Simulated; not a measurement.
Theory: DFT PBE, scalar-relativistic, plane waves, PAW. Settings: cutoff 420 eV, Γ-centred meshes spaced at most about 0.3 Å⁻¹, and about 0.25 Å⁻¹ or finer for metals (2π included), Gaussian smearing. No spin polarisation.

Temperature and zero-point effects are left out.

Two relaxed structures of Al3BSb2:

1.

```
Al B Sb
1.0
    -1.66204    6.36843    3.24099
     1.66204   -6.36843    3.24099
     1.66204    6.36843   -3.24099
Al B Sb
3 1 2
Direct
  0.32326 0.18653 0.13673
  0.04980 0.18653 0.86327
  0.80568 0.30568 0.50000
  0.01418 0.01418 0.00000
  0.36343 0.02855 0.33489
  0.69366 0.02855 0.66511
```

2.

```
Al B Sb
1.0
    -2.07380    2.07380    8.22107
     2.07380   -2.07380    8.22107
     2.07380    2.07380   -8.22107
Al B Sb
3 1 2
Cartesian
  0.0000 2.0738 7.5710
  0.0000 2.0738 0.6501
  2.0738 0.0000 4.1105
  0.0000 0.0000 0.0000
  0.0000 0.0000 10.6842
  0.0000 0.0000 5.7580
```

Question: Which is lower in energy, and by how much?

Answer: Cell 1 is lower, by 66 meV/atom. Cell 1 has space group Imm2 (No. 44), 22.9 Å³/atom and no gap on its mesh; cell 2 has space group I-4m2 (No. 119), 23.6 Å³/atom and no gap. Even the lower one lies +0.16 eV/atom against the reference forms of the elements (uncorrected), so neither is stable at this level. In cell 1, Al on a site of symmetry m has 1 B at 2.07 Å and 3 Sb at 2.72–2.79 Å; B is surrounded by 4 Al at 2.07–2.14 Å; Sb is surrounded by 4 Al at 2.72–2.79 Å and 2 Sb at 3.32 Å; 1 more site not described. In cell 2, Al on a site of symmetry 2mm has 2 B at 2.17 Å and 2 Sb at 2.75 Å; B has 4 Al at 2.17 Å; around Sb lie 4 Al at 2.65–2.75 Å; 1 more site not described. Both come from invented guesses. The lowest form computed isn't among them: it has space group Cmmm (No. 65), 21.6 Å³/atom and lies 85 meV/atom below the best shown.

Spin–orbit coupling, which can matter for Sb, is left out. Cells relaxed within their symmetry can be saddle points. Some candidate types were left out of the draw beforehand, so a known form may be missing.
